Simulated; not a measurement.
An input:

```yaml
crystal:
  lattice:
    - [-1.8875023084, 1.8879129919, 1.3339091072]
    - [1.8879129919, -1.8875023084, 1.3339091072]
    - [3.1791218809, 3.1791218809, -1.3331569396]
  atoms:
    - { symbol: W, position: [5.96827e-05, 0.9999403173, 0.0] }
    - { symbol: W, position: [0.7499403173, 0.2500596827, 0.5] }
hamiltonian:
  xc: pbesol
  pseudopotentials:
    kind: paw
    paw:
      W: "pseudopotentials/W.paw"
basis:
  ecutwfc: 420
  fft_grid_basis: typed
kpoints:
  mp_grid: { grid: [22, 22, 12], shift: [0, 0, 0] }
magnetization:
  spin_polarized: false
scf:
  occupations: { method: fermi_dirac, width: 0.1 }
output:
  write_density: true
  write_potential: true
  elf: true
  volumetric_format: npy
```

Terminal output

```
Warning: the record states the generating functional pbe (its physics header spells it `PBE`), which answers neither for hamiltonian.xc's functional nor for the pbesol family's — results may be inconsistent (PPs are generated against a specific XC)
Engine: dft, aarch64-unknown-linux-gnu
Pseudopotentials: kind: paw
Pseudopotential: W, paw, valence charge 14, recommended cutoff 420 eV (normal) 
Functional definition: PBEsol
  exchange = pbesol_x
  correlation = pbesol_c
Crystal: 2 atoms, lattice volume = 32.023 Å³
Basis set: ecut = 420 eV, 603 PW (Γ)
Bands: 18, of which v1, the nominal top of the filled ones, is band 14 counted from 1 (13 counted from 0)
Symmetry: 4 space group operations
Space group: C2/c (ITA 15), of the structure as read, at distance tolerance 3.2e-5 Å
k-points: 1531 of 5808
Non-local potential: W, projectors of the file, l = 0: 3, l = 1: 2, l = 2: 2, l = 3: 1
PAW form: soft (Blöchl's): semilocal exchange-correlation on the pseudo side does not see the compensation charge
PAW frozen core: W, regenerated for the run's functional, and the local potential with it (the file was generated under x = pbe(κ = 0.804, μ = 0.2195149727645171), c = pbe(β = 0.06672455060314922))
PAW one-centre angular grid: W, 590 points (default); XC on 64 Gauss nodes
Initial density: superposition of atomic densities (neutral atoms: chi_scale 0, normalization atom), corrected by the library's trained network
Initial wavefunctions: pseudopotential atomic-orbital guess
Functional: x = pbesol(κ = 0.804, μ = 0.12345679012345678), c = pbesol(β = 0.046)
SCF iter   1: F=—  HF=-20512.552221 eV  |F-HF|=—  |Δ(HF+E_count)|=         —  Δρ=5.59e-3  dr2=3.48e-3  ethr=1.77e-3  ⟨swp⟩=5.0  Hψ=114700  notcnv=0
SCF iter   2: F=—  HF=-20512.552644 eV  |F-HF|=—  |Δ(HF+E_count)|=   4.23e-4  Δρ=3.22e-3  dr2=1.20e-3  ethr=1.24e-5  ⟨swp⟩=1.9  Hψ=47340  notcnv=0
SCF iter   3: F=—  HF=-20512.552546 eV  |F-HF|=—  |Δ(HF+E_count)|=   9.77e-5  Δρ=2.77e-4  dr2=1.87e-5  ethr=4.29e-6  ⟨swp⟩=2.0  Hψ=35184  notcnv=0
SCF iter   4: F=—  HF=-20512.552539 eV  |F-HF|=—  |Δ(HF+E_count)|=   6.70e-6  Δρ=7.32e-5  dr2=4.17e-7  ethr=6.67e-8  ⟨swp⟩=2.0  Hψ=45871  notcnv=0
iter 5 did not close the SCF: its close was put off for the readings that it lacked (scf_convergence_deferred on its scf_iter line)
SCF iter   5: F=-20512.552540 eV  HF=-20512.552540 eV  |F-HF|=8.34e-9  |Δ(HF+E_count)|=   1.67e-7  Δρ=9.53e-6  dr2=1.77e-8  ethr=1.49e-9  ⟨swp⟩=2.3  Hψ=49927  notcnv=0
SCF iter   6: F=-20512.552540 eV  HF=-20512.552540 eV  |F-HF|=3.78e-10  |Δ(HF+E_count)|=   3.36e-9  Δρ=1.91e-6  dr2=5.90e-10  ethr=6.32e-11  ⟨swp⟩=1.0  Hψ=83726  notcnv=0
SCF 1 converged in 6 iterations: F = -20512.552540 eV  dr2 = 5.90e-10
SCF converged after 6 iterations
Free energy (F): -20512.552540 eV
Harris-Foulkes:  -20512.552540 eV  (|F-HF|=3.78e-10)
Internal energy: -20512.517141 eV  (E = F + TS)
E sigma→0 (E₀):  -20512.534840 eV
Entropy (-TS):   -0.035399 eV (-17.699 meV/atom)
Fermi energy:    21.893335 eV
--- Per-component energies (eV) ---
  E_band       = -173.068898
  E_kinetic    = 900.851612
  E_local      = -1229.959099  (includes V_loc(G=0)·N_el)
  E_nonlocal   = 6.953612
  E_hartree    = 440.296915
  E_xc         = -530.295616
  E_vxc        = -477.096220  (∫ρ·V_xc dr)
  E_paw        = -16872.303265  (= ΣΔE_a)
  E_vpaw       = -254.411754  (= ΣTr[D̂ρ^β])
  E_aug_tail   = -0.000124  (compensation charges beyond the density's cutoff)
  E_ewald      = -3228.504761
  E_core_change = 0.443584  (= ΣΔE_core)
  E_smearing   = -0.035399  (= −TS)
  E_closure    = 0.000000  (closes the sum)
  Σ components = -20512.552540   (vs F -20512.552540, Δ=0.00e0)
--- Band table (eV; the first three rows and the last of 1531) ---
  k-point 0: bands = ["-51.8494", "-51.6961", "-16.7894", "-15.9071", "-15.5542", "-15.4289", "-15.4210", "-15.3409", "12.6309", "16.0619", "19.5191", "19.8594", "21.1736", "22.5793", "22.7583", "23.0831", "23.2625", "24.8177"]
  k-point 1: bands = ["-51.8468", "-51.6988", "-16.7665", "-15.9026", "-15.5655", "-15.4235", "-15.4197", "-15.3676", "12.7150", "16.0613", "19.5204", "19.8372", "21.2162", "22.4234", "22.6776", "23.1542", "23.1746", "24.7488"]
  k-point 2: bands = ["-51.8392", "-51.7065", "-16.6991", "-15.8893", "-15.5942", "-15.4456", "-15.4160", "-15.4123", "12.9617", "16.0472", "19.5331", "19.7813", "21.3441", "22.0707", "22.2116", "23.1466", "23.3435", "24.5343"]
  k-point 1530: bands = ["-51.7332", "-51.7332", "-16.7015", "-16.7015", "-15.6362", "-15.6362", "-15.5226", "-15.5226", "15.9680", "15.9680", "18.3971", "18.3971", "22.5195", "22.5195", "24.2697", "24.2697", "26.6002", "26.6002"]
```

The run behind this (2 atoms in its input) needed 26 s of wall time on 2 threads (processor not recorded). The program was a development build.
